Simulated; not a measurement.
## Cl started on an O site in wurtzite ZnO, 96 atoms, charge +1

All numbers come from an electronic-structure code (PAW, plane waves, no spin–orbit coupling) at the single k point (¼, ¼, ¼) without its symmetry partners. The atoms were relaxed with PBEsol in a fixed cell; other functionals are single points on those atoms unless said otherwise. The valence top and gap of the host come from its small cell on a dense mesh, with the band extrema sought between the mesh points, lined up by the mean potential, PBEsol gap 0.70 eV, HSE06 gap 2.53 eV, r²SCAN gap 1.24 eV. The charge correction uses an assumed dielectric constant of 8.3.

Relaxed structure:

```cif
data_structure
_symmetry_space_group_name_H-M 'P 1'
_symmetry_Int_Tables_number 1
_cell_length_a 9.6898
_cell_length_b 11.1888
_cell_length_c 10.4290
_cell_angle_alpha 90.000
_cell_angle_beta 90.000
_cell_angle_gamma 90.000
_cell_volume 1130.68
loop_
_atom_site_label
_atom_site_type_symbol
_atom_site_fract_x
_atom_site_fract_y
_atom_site_fract_z
_atom_site_occupancy
Zn1 Zn 0.16582 0.08384 0.24755 1
Zn2 Zn 0.16595 0.08339 0.74983 1
Zn3 Zn 0.00023 0.33363 0.24922 1
Zn4 Zn 0.00024 0.33319 0.74957 1
Zn5 Zn 0.50021 0.08314 0.24920 1
Zn6 Zn 0.50018 0.08376 0.74969 1
Zn7 Zn 0.33360 0.33214 0.24815 1
Zn8 Zn 0.32944 0.33082 0.75158 1
Zn9 Zn 0.16715 0.58347 0.24791 1
Zn10 Zn 0.16388 0.58131 0.75198 1
Zn11 Zn 0.00022 0.83359 0.24904 1
Zn12 Zn 0.00014 0.83325 0.74994 1
Zn13 Zn 0.83460 0.08387 0.24754 1
Zn14 Zn 0.83449 0.08345 0.74989 1
Zn15 Zn 0.66683 0.33215 0.24813 1
Zn16 Zn 0.67093 0.33084 0.75156 1
Zn17 Zn 0.50023 0.58309 0.20721 1
Zn18 Zn 0.50031 0.58286 0.74934 1
Zn19 Zn 0.33263 0.83404 0.24808 1
Zn20 Zn 0.33343 0.83771 0.75181 1
Zn21 Zn 0.83334 0.58347 0.24790 1
Zn22 Zn 0.83671 0.58128 0.75197 1
Zn23 Zn 0.66777 0.83401 0.24812 1
Zn24 Zn 0.66692 0.83777 0.75184 1
Zn25 Zn 0.00006 0.16965 0.49960 1
Zn26 Zn 0.00005 0.16721 0.99865 1
Zn27 Zn 0.33076 0.16103 0.49913 1
Zn28 Zn 0.33287 0.16510 0.99992 1
Zn29 Zn 0.16704 0.41588 0.49924 1
Zn30 Zn 0.16583 0.41584 0.00109 1
Zn31 Zn 0.00029 0.66644 0.49908 1
Zn32 Zn 0.00011 0.66725 0.00113 1
Zn33 Zn 0.66940 0.16100 0.49918 1
Zn34 Zn 0.66717 0.16509 0.99992 1
Zn35 Zn 0.50011 0.38309 0.51312 1
Zn36 Zn 0.50006 0.41225 0.99229 1
Zn37 Zn 0.30359 0.68334 0.51308 1
Zn38 Zn 0.32989 0.66893 0.99230 1
Zn39 Zn 0.16245 0.92084 0.49941 1
Zn40 Zn 0.16518 0.91748 0.99990 1
Zn41 Zn 0.83312 0.41586 0.49924 1
Zn42 Zn 0.83423 0.41586 0.00107 1
Zn43 Zn 0.69712 0.68343 0.51316 1
Zn44 Zn 0.67030 0.66893 0.99230 1
Zn45 Zn 0.50006 0.91700 0.49931 1
Zn46 Zn 0.50000 0.91805 0.00118 1
Zn47 Zn 0.83773 0.92087 0.49943 1
Zn48 Zn 0.83481 0.91750 0.00002 1
O1 O 0.00024 0.16792 0.18761 1
O2 O 0.00023 0.16711 0.68850 1
O3 O 0.33366 0.16575 0.18883 1
O4 O 0.33320 0.16569 0.68806 1
O5 O 0.16762 0.41684 0.19009 1
O6 O 0.16686 0.41667 0.68804 1
O7 O 0.00028 0.66682 0.18990 1
O8 O 0.00028 0.66675 0.68804 1
O9 O 0.66677 0.16577 0.18883 1
O10 O 0.66722 0.16568 0.68809 1
O11 O 0.50022 0.41276 0.18314 1
O12 O 0.50019 0.41391 0.69515 1
O13 O 0.33028 0.66884 0.18310 1
O14 O 0.33169 0.66810 0.69537 1
O15 O 0.16618 0.91698 0.18880 1
O16 O 0.16612 0.91684 0.68822 1
O17 O 0.83284 0.41685 0.19008 1
O18 O 0.83360 0.41664 0.68803 1
O19 O 0.67026 0.66885 0.18311 1
O20 O 0.66893 0.66814 0.69542 1
O21 O 0.50023 0.91607 0.19019 1
O22 O 0.50019 0.91698 0.68802 1
O23 O 0.83427 0.91699 0.18889 1
O24 O 0.83425 0.91689 0.68822 1
O25 O 0.16358 0.08438 0.43674 1
O26 O 0.16612 0.08332 0.93846 1
O27 O 0.00007 0.33511 0.43824 1
O28 O 0.00002 0.33365 0.93841 1
O29 O 0.50008 0.08301 0.43856 1
O30 O 0.50001 0.08371 0.93853 1
O31 O 0.33075 0.32855 0.43806 1
O32 O 0.33093 0.33175 0.93929 1
O33 O 0.16498 0.58258 0.43783 1
O34 O 0.16480 0.58207 0.93960 1
O35 O 0.00006 0.83241 0.43859 1
O36 O 0.99997 0.83282 0.93869 1
O37 O 0.83653 0.08438 0.43675 1
O38 O 0.83393 0.08332 0.93849 1
O39 O 0.66943 0.32850 0.43805 1
O40 O 0.66916 0.33174 0.93925 1
O41 O 0.50008 0.58306 0.94015 1
O42 O 0.33060 0.83808 0.43811 1
O43 O 0.33324 0.83610 0.93949 1
O44 O 0.83553 0.58254 0.43783 1
O45 O 0.83537 0.58209 0.93959 1
O46 O 0.66954 0.83808 0.43816 1
O47 O 0.66678 0.83611 0.93953 1
Cl1 Cl 0.50032 0.58230 0.43655 1
```

Chemical potentials μ are those of reference phases of the elements at zero temperature by the same functional (the usual solids, diamond for C, grey Sn, and the molecules H2, N2, O2, F2, Cl2, Br2 and S8).

| functional | E(defect) − E(host) − Σ nμ + q·E_VBM (eV) | monopole (eV) | alignment (eV) | formation energy at E_F = VBM (eV) | moment (μB) | wall time, shared host |
| --- | --- | --- | --- | --- | --- | --- |
| PBEsol | 0.24 | 0.24 | -0.01 | 0.47 | 0 (no spin) | 8.5 s on NVIDIA H100 (relaxation) |

**Question.** Estimate the formation energy and moment that HSE06 gives on these atoms.

**Answer.** -0.43 eV at E_F = VBM (-0.67 eV before the monopole term 0.24 eV and the alignment 0.00 eV), moment 0 (no spin). r²SCAN gives 0.37 eV.

HSE06 one-electron levels near the gap (the ten most localised at most), from the host's valence top, not corrected for the charge's images:

```
level (eV)  spin  filling  atoms sharing it  element of the atom with most weight
     -0.29  both     2.00              69.6                                spread
     -0.26  both     2.00              70.5                                spread
     -0.24  both     2.00              71.3                                spread
     -0.05  both     2.00              68.1                                spread
      0.02  both     2.00              68.8                                spread
```

r²SCAN one-electron levels near the gap (the ten most localised at most), from the host's valence top, not corrected for the charge's images:

| level (eV) | spin | filling | atoms sharing it | element of the atom with most weight |
| --- | --- | --- | --- | --- |
| -0.28 | both | 2.00 | 72.0 | spread |
| -0.27 | both | 2.00 | 74.5 | spread |
| -0.22 | both | 2.00 | 78.2 | spread |
| -0.20 | both | 2.00 | 77.6 | spread |
| -0.04 | both | 2.00 | 74.9 | spread |
| 0.04 | both | 2.00 | 75.5 | spread |

All elements are taken at their own reference at once; growth conditions shift these energies, within the limits that competing phases set.

One k point and a cell of this size can leave errors of several tenths of an eV in such numbers.

Chlorine stays on the oxygen site, bonded to four zinc neighbours that have moved outward to make room for an anion larger than oxide. It brings one more valence electron than oxygen, so removing one electron leaves a chloride-like ion with a filled p shell. This fits the absence of any listed localised level well inside the gap: the states shown are spread over most of the cell and look like host valence states rather than a chlorine trap.

PBEsol and r²SCAN give similar formation energies, 0.47 and 0.37 eV, whereas HSE06 gives -0.43 eV, probably in part because exact exchange lowers the oxygen-derived valence top, the reservoir that receives the removed electron. The negative value doesn't imply spontaneous incorporation in ordinary n-type ZnO, since the cost of a positive donor rises as the Fermi level moves towards the conduction band. The picture is consistent with chlorine's known donor behaviour, but without the neutral state the calculation doesn't establish a donor level or its depth.
